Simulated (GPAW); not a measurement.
Crystal: PrO.

```
Pr O
1.0
     0.00000    2.40583    2.40583
     2.40583    0.00000    2.40583
     2.40583    2.40583    0.00000
Pr O
1 1
Direct
  0.50000 0.50000 0.50000
  0.00000 0.00000 0.00000
```

The cell comes from a database or a generator and needn't be the stable form of this composition.

Base run:

- Program: GPAW 26.7.0
- Functional: LDA
- Potentials or basis: the program's PAW data sets (release 1.2.1) made for this functional
- Cutoff: 600 eV
- Basis: pw
- k mesh: 7 × 7 × 7
- Occupations: gaussian, width 0.05 eV
- Spin: collinear spin, ferromagnetic start
- Starting moments: [2.0, 0.0] μB
- Hubbard terms: Pr f U = 1.5 eV

Its results: band gap on the k mesh none (metal or under the smearing width); pressure 5.2 GPa; net moment 2.16 μB per cell; site moments Pr +1.94; O -0.04 μB.

Problem. The run is repeated on the same cell with these changes: hubbard terms from Pr f U = 1.5 eV to Pr f U = 10 eV. What comes out?

Solution. Band gap on the k mesh none (metal or under the smearing width); pressure 30.9 GPa; net moment 2.72 μB per cell; site moments Pr +2.54; O -0.04 μB.

Caveats: the cutoff is short for stress and forces, so pressures can be off by a GPa or more; one-centre terms of the f shell are cut off; the magnetic or orbital state may not be the lowest; spin-orbit coupling is left out, which moves the levels of the heavy elements; the pressure on the cell as given is tens of GPa (some runs).

Run times: of two timed runs behind this (inputs of 2 atoms), the shorter needed 25 s of wall time and the longer 30 s, on one thread of AMD EPYC 7R43 (Zen 3) or Intel Xeon Platinum 8488C (Sapphire Rapids). The hosts were shared, so the times are rough.
